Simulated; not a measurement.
**Bands of HgBr2**

```
Hg Br
1.0
     0.00000    3.55276    3.55276
     3.55276    0.00000    3.55276
     3.55276    3.55276    0.00000
Hg Br
1 2
Direct
  0.00000 0.00000 0.00000
  0.25000 0.25000 0.25000
  0.75000 0.75000 0.75000
```

Atom numbers follow the list: Hg1, Br2, Br3.

Conventional cell: a = 7.106 Å, b = 7.106 Å, c = 7.106 Å, α = 90.00°, β = 90.00°, γ = 90.00°. Hg (atom 1) is surrounded by 8 Br at 3.08 Å. Br (atom 2) is surrounded by 4 Hg at 3.08 Å.

The cell was built from the fluorite type and relaxed in the same program, and has space group Fm-3m; it needn't be a known or the stable phase.

No spin–orbit coupling, which matters for the heavy atoms here.

The calculation used an electronic-structure code, DFT, PBE, all-electron LAPW, scalar-relativistic.

Sampling and basis: a Γ-centred 9×9×9 k mesh, Fermi–Dirac smearing of 0.03 eV, basis error target 1 meV/atom, no spin polarisation.

Points in fractions of the reciprocal vectors of this cell: Γ (0, 0, 0), X (0.5, 0, 0.5), U (0.625, 0.25, 0.625), K (0.375, 0.375, 0.75), L (0.5, 0.5, 0.5), W (0.5, 0.25, 0.75). The path joins them by straight lines in the order Γ–X–U–K–Γ–L–W–X; legs that retrace an earlier one aren't tabulated. Energies are in eV from the Fermi level.

**Question.** List the levels at L between -14 and 8 eV.

**Answer.** -13.78, -13.72, -5.88 (×2), -5.57 (×2), -5.51, -3.83, -2.20, -2.04 (×2), -1.17 (×2), 1.77, 6.78, 6.84 (×2).

**Question.** List the levels at U between -14 and 8 eV.

**Answer.** -13.78, -13.66, -5.75, -5.74, -5.64, -5.58, -5.55, -4.64, -2.87, -2.86, -0.92, -0.43, -0.14, 1.30, 6.22, 7.10, 7.71, 7.89.

**Question.** List the levels at K between -14 and 8 eV.

**Answer.** -13.78, -13.66, -5.75, -5.74, -5.64, -5.58, -5.55, -4.64, -2.87, -2.86, -0.92, -0.43, -0.14, 1.30, 6.22, 7.10, 7.71, 7.89.

**Question.** What is the band gap?

**Answer.** none: bands cross the Fermi level, a metal.

The run behind this (3 atoms in its input) took 43 s on one thread (processor not recorded). The program was a development build.
